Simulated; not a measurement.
Two free-standing sheets computed with a plane-wave code: LiCl (honeycomb monolayer, relaxed with r2SCAN, a = 3.947 Å); SnCl₂ (2H monolayer, relaxed with r2SCAN, a = 4.038 Å). These are one-electron levels of isolated sheets against the vacuum level; interface dipoles and quasiparticle corrections are left out. The cells were built from prototypes, so some may not be known phases; spin polarisation is off.

| level | LiCl valence top (eV) | LiCl conduction bottom (eV) | SnCl₂ valence top (eV) | SnCl₂ conduction bottom (eV) |
| --- | --- | --- | --- | --- |
| PBE | -7.32 | -1.36 | -7.16 | -4.41 |
| r2SCAN | -7.68 | -0.88 | -7.39 | -4.43 |
| HSE06 | -8.29 | -1.10 | -7.80 | -4.29 |
| PBE0 | -8.70 | -0.80 | -8.18 | -3.96 |

**Work out the band offsets of the pair with HSE06.** Valence offset: -7.80 − (-8.29) = 0.49 eV, with SnCl₂ on top. Conduction offset: |-1.10 − (-4.29)| = 3.19 eV, with SnCl₂ lower.

**Which type of alignment is that, and where do carriers collect?** Type I: both edges of SnCl₂ lie inside the gap of LiCl, so electrons and holes collect in SnCl₂. All levels in the table give this type.

**What is the lattice mismatch?** (4.038 − 3.947)/3.947 = +2.3 %, so a stack forms a moiré pattern or strains both layers.

**Do the edges of SnCl₂ straddle the water redox levels at pH 0, −4.44 and −5.67 eV?** The conduction bottom, -4.29 eV, lies 0.15 eV above H⁺/H₂, and the valence top, -7.80 eV, 2.13 eV below O₂/H₂O: yes, before overpotentials and solvation.

The runs are scalar-relativistic, without spin-orbit coupling.

The meshes of the hybrids are coarse, so their gaps aren't converged to the digits shown.

For some runs the program warns that the potential is rough where the density is thin, which bears on the empty states there.

Run times: 12 timed runs behind this (inputs of 2 to 3 atoms) took 4.4 to 44 s of wall time each (median 15 s), on 2 threads of AMD EPYC 7R13 (Zen 3), plus one NVIDIA H100 GPU for 8 of the runs. Of these: PBE band structure (2 runs), 4.4 to 11 s each on 2 threads; HSE06 single point (2 runs), 31 to 44 s each on one NVIDIA H100 GPU, with 2 threads. This isn't a like-for-like benchmark. The hosts were shared with other jobs. The program was a development build.
